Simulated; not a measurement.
Theory: DFT PBE, scalar-relativistic, plane waves, PAW. Settings: cutoff 420 eV, Γ-centred meshes spaced at most about 0.3 Å⁻¹, and about 0.25 Å⁻¹ or finer for metals (2π included), Gaussian smearing. No spin polarisation.

Each guess is relaxed in cell and atoms at zero pressure, on a coarse mesh first where it starts far from rest and then on a converged one. The steps can't lower the symmetry of the start, but it can rise. Energies are static (0 K, no zero-point motion).

Two unrelaxed guesses for ZnSi₂N₂:

A.

```xyz
5
Lattice="3.7565 0.0000 0.0000 0.0000 3.7565 0.0000 0.0000 0.0000 5.0956" Properties=species:S:1:pos:R:3 pbc="T T T"
Zn    0.0000    0.0000    0.0000
Si    1.8783    1.8783    1.2229
Si    1.8783    1.8783    3.8727
N     0.0000    1.8783    2.5478
N     1.8783    0.0000    2.5478
```

B.

```xyz
5
Lattice="-1.8354 1.8354 5.2741 1.8354 -1.8354 5.2741 1.8354 1.8354 -5.2741" Properties=species:S:1:pos:R:3 pbc="T T T"
Zn    0.0000    0.0000    0.0000
Si    0.0000    1.8354    2.6371
Si    1.8354    0.0000    2.6371
N     0.0000    0.0000    3.3649
N     0.0000    0.0000    7.1834
```

Problem. Which guess leads to the lower structure, and by how much?

Solution. B ends lower, by 0.48 eV/atom. A: P4/mmm at 14.4 Å³/atom → P4/mmm at 13.0 Å³/atom; B: I4/mmm at 14.2 Å³/atom → I4/mmm at 13.8 Å³/atom. The shortest distance is 2.00 Å (Si–N) in the end of A and 1.87 Å (Si–N) in the end of B. The end of A holds Si–Si pairs (shortest 2.38 Å); in the end of B the shortest Si–Si distance is 2.64 Å, near bonding range too. End of A. Conventional cell: a = 3.221 Å, c = 6.285 Å. Zn has 8 Si at 3.00 Å and 4 Zn at 3.22 Å; around Si lie 4 N at 2.00 Å, 1 Si at 2.38 Å and 4 Zn at 3.00 Å; around N lie 4 Si at 2.00 Å and 4 N at 2.28 Å. End of B. Conventional cell: a = 3.732 Å, c = 9.916 Å. Around Zn lie 2 N at 2.58 Å; Si is surrounded by 4 N at 1.87 Å; around N lie 4 Si at 1.87 Å and 1 Zn at 2.58 Å.

Ends held by symmetry can be saddle points. Neither end is the lowest form computed: that has space group P-3m1 (No. 164) and lies 0.75 eV/atom below the better end. Even the lowest of the cells shown lies +0.43 eV/atom against the elements. Some candidate types were left out of the draw beforehand, so a known form may be missing.
